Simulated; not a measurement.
**CsCl-type EuN**

The computed numbers are results of PBE+U (U_eff = 6 eV on Eu 4f), scalar-relativistic (collinear spin) in a plane-wave PAW code at 420 eV, Γ-centred 10×10×10 mesh, 0.05 eV Gaussian smearing; PAW files: the program's generated set soft_2.

```xyz
2
Lattice="3.1600 0.0000 0.0000 0.0000 3.1600 0.0000 0.0000 0.0000 3.1600" Properties=species:S:1:pos:R:3 pbc="T T T"
Eu    0.0000    0.0000    0.0000
N     1.5800    1.5800    1.5800
```

This is a trial structure; measured cells of the compound in the Crystallography Open Database are in space group Fm-3m (rock salt).

Magnetic state: ferromagnetic, site spin moments Eu 6.67; N -0.84 μB.

The cell is relaxed to zero pressure at this level.

The cell has space group Pm-3m (read at 0.01 Å). In it the stress is 0.00, 0.00, 0.00, 0.00, 0.00, 0.00 GPa and the largest force component 0.000 eV/Å. Each change below starts from this cell, without further relaxation. Stress is in GPa, positive in compression, in the order xx, yy, zz, yz, xz, xy; energies are counted from the cell above and are free energies with the smearing's entropy, which match forces and stress in a metal.

Question: What happens when atom 1 (Eu) is moved by 0.20 Å along z?

Answer: The energy changes by 11.3 meV per cell, and the force on it along the shift is -0.109 eV/Å (−F/u = 0.55 eV/Å²). Stress: 0.65, 0.65, 0.60, 0.00, 0.00, 0.00. Spin moments: Eu 6.62; N -0.82 μB.
```tsv
atom	Fx (eV/Å)	Fy	Fz
Eu1	0.000	0.000	-0.109
N2	0.000	0.000	0.109
```
In a harmonic crystal the energy would rise by −½F·u = ½ × 0.55 × 0.20² eV = 10.9 meV, close to the run's value; the rest is anharmonic or numerical.

Question: What stress follows from an engineering strain of 2 % in xx, atoms carried along?

Answer: -3.52, -0.39, -0.39, 0.00, 0.00, 0.00 GPa; the energy changes by 7.1 meV per cell.
The change of the stress over the strain gives a clamped-atom stiffness of about 176 GPa for this component, a secant value that lies under the elastic constant in tension and over it in compression, by several per cent for each per cent of strain.
In a harmonic crystal the energy would rise by V(½Cε² − σ₀ε), with σ₀ the stress of the unstrained cell, = 6.9 meV, which matches.

Question: All atoms and the cell are disturbed at random:
```xyz
2
Lattice="3.1114 0.0038 0.0143 0.0038 3.1651 0.0253 0.0143 0.0253 3.1404" Properties=species:S:1:pos:R:3 pbc="T T T"
Eu    0.0447    0.0579    0.2758
N     1.5200    1.5392    1.3142
```
Give the energy change, the stress and the forces.

Answer: 175.4 meV per cell; stress 10.88, 7.66, 8.10, 2.14, 1.71, 0.40 GPa. Spin moments: Eu 6.42; N -0.72 μB.
| atom | Fx (eV/Å) | Fy | Fz |
| --- | --- | --- | --- |
| Eu1 | -0.190 | -0.218 | -0.800 |
| N2 | 0.190 | 0.218 | 0.799 |

With a Hubbard U or exact exchange the result depends on the state in which the open shell ends, and a lower one can't be excluded. For elements this heavy, spin–orbit coupling would shift levels and gaps; it isn't included here. Site moments are of spin, integrated over atomic spheres. For an f⁶ shell, the formal count of Eu here, Hund's rules give L = S = 3 and J = 0, a non-magnetic ion. Spin-polarised DFT, with or without U, favours a large spin moment instead, a known failure, so moments and magnetic energies here aren't predictions.

Run times: 4 timed runs behind this (inputs of 2 atoms) needed 9.8 to 85 s of wall time each, on 2 threads of Arm Neoverse V2. Launch command: `dft run input.yaml --threads 2 --pin off --max-ram 2662MiB --backend cpu --events-out ev --progress --plain --runs-dir out`. The hosts were shared, so the times are rough. The program was a development build.
